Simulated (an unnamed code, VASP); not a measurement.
## One calculation of MoS2, two programs

File INCAR:

```
PREC = Accurate ; ENCUT = 520
EDIFF = 1E-6 ; ISMEAR = 0
SIGMA = 0.04 ; LREAL = False
LASPH = True ; NELM = 100
ALGO = Normal ; ISIF = 2
LWAVE = False ; LCHARG = False
LDIPOL = True ; IDIPOL = 3
DIPOL = 0.5 0.5 0.379 ; GGA = PS
IVDW = 12 ; NBANDS = 20
```

KPOINTS

```
Automatic mesh
0
Gamma
  12 12 1
```

The input POSCAR:

```
MoS2
1.0
    3.1167683036      0.0000000000      0.0000000000
   -1.5583841518      2.6992005287      0.0000000000
    0.0000000000      0.0000000000     24.5200000000
S Mo
2 1
Direct
    0.6666666667      0.3333333333      0.3151632253
    0.6666666667      0.3333333333      0.4425077278
    0.3333333333      0.6666666667      0.3789647097
```

Input for the unnamed code:

```yaml
crystal:
  lattice:
    - [3.1167683036, 0.0, 0.0]
    - [-1.5583841518, 2.6992005287, 0.0]
    - [0.0, 0.0, 24.52]
  atoms:
    - { symbol: S, position: [0.6666666667, 0.3333333333, 0.3151632253] }
    - { symbol: Mo, position: [0.3333333333, 0.6666666667, 0.3789647097] }
    - { symbol: S, position: [0.6666666667, 0.3333333333, 0.4425077278] }
basis:
  ecutwfc: 420
kpoints:
  mp_grid: { grid: [12, 12, 1] }
hamiltonian:
  xc: pbesol
  dispersion: d3bj
scf:
  occupations: { method: gaussian, width: 0.04 }
  n_extra_bands: 7
  max_iter: 160
output:
  forces: true
  eigenvalues: true
  write_density: true
  write_potential: true
  elf: true
  volumetric_format: npy
efield:
  axis: 3
  dipole_correction: true
```

Alike in both runs: task single point; functional PBEsol; dispersion D3(BJ); k mesh 12 × 12 × 1; occupations gaussian, width 0.04 eV; no spin polarisation.

|  | VASP | unnamed code |
| --- | --- | --- |
| version | VASP 6.6.1 | unnamed code |
| potentials or method | VASP PAW PBE potentials, release 64 (S, Mo_sv) | scalar-relativistic, plane waves, PAW |
| plane-wave cutoff (eV) | 520 | 420 |
| valence electrons in the cell | 26 | 26 |

The unnamed code gave:

```
gap on the k mesh at the Fermi level (eV) : 1.89
least direct gap on the mesh (eV)         : 1.89
rms of the force components (eV/Å)        : 0.049
```

What did VASP give for the same quantities?

gap on the k mesh at the Fermi level (eV): 1.90; least direct gap on the mesh (eV): 1.90; rms of the force components (eV/Å): 0.050.

The functional is the same, so the differences come from potentials, cutoffs and numerics.

Caveats: the PAW data sets were made with another functional, which shifts forces and pressure a little (VASP).

Run times:

- unnamed code: 4.5 s of wall time on 2 threads of an Intel Xeon Platinum 8488C (Sapphire Rapids), started by `dft run input.yaml --threads 2 --pin off --max-ram 5120MiB --backend cpu --events-out ev --progress --plain --runs-dir out`.

Each time is that of a single run on a shared host, so it is rough. A run may also have computed things that aren't shown. The unnamed code was a development build. These times show the scale of the cost.
